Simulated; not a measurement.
# CsTi: convergence with xc grid

CsTi:

```
Cs Ti
1.0
     0.00000    3.15438    3.15438
     3.15438    0.00000    3.15438
     3.15438    3.15438    0.00000
Cs Ti
1 1
Direct
  0.49793 0.50574 0.50290
  0.00756 0.99487 0.99218
```

The cell was built by a generator and needn't be a form met in nature.

The cell isn't the ideal one: atoms moved at random, drawn with an rms of 0.05 Å.

| Item | Value |
| --- | --- |
| Program | unnamed code |
| Task | convergence study |
| Functional | PBEsol |
| Potentials or basis | built-in PAW |
| Cutoff | 420 eV (not typed: the program's choice for these potentials) |
| k mesh | 5 × 5 × 5 |
| Occupations | fermi-dirac, width 0.1 eV |
| Spin | no spin polarisation |

These are the settings of the first run; the series varies xc grid, with any setting tied to it.

Hardware: 2 threads of Arm Neoverse V2 (shared host).

| xc grid | energy less the tightest run, at zero smearing (meV/atom) | SCF cycles | CPU time (s) | peak memory (GiB) |
| --- | --- | --- | --- | --- |
| 1 | 0.00 | 7 | 5 | 0.37 |
| 2 | 0.00 | 7 | 5 | 0.38 |
| 3 | 0.00 | 7 | 5.3 | 0.4 |
| 4 | 0.00 | 7 | 5.7 | 0.45 |
| 5 | 0.00 | 7 | 6.4 | 0.52 |

Against the tightest run, the energy stays within 1 meV/atom from 1 on. The tightest run that finished is the yardstick and may itself not be fully converged.

 The run has no spin-orbit coupling, so splittings on Cs are missing.
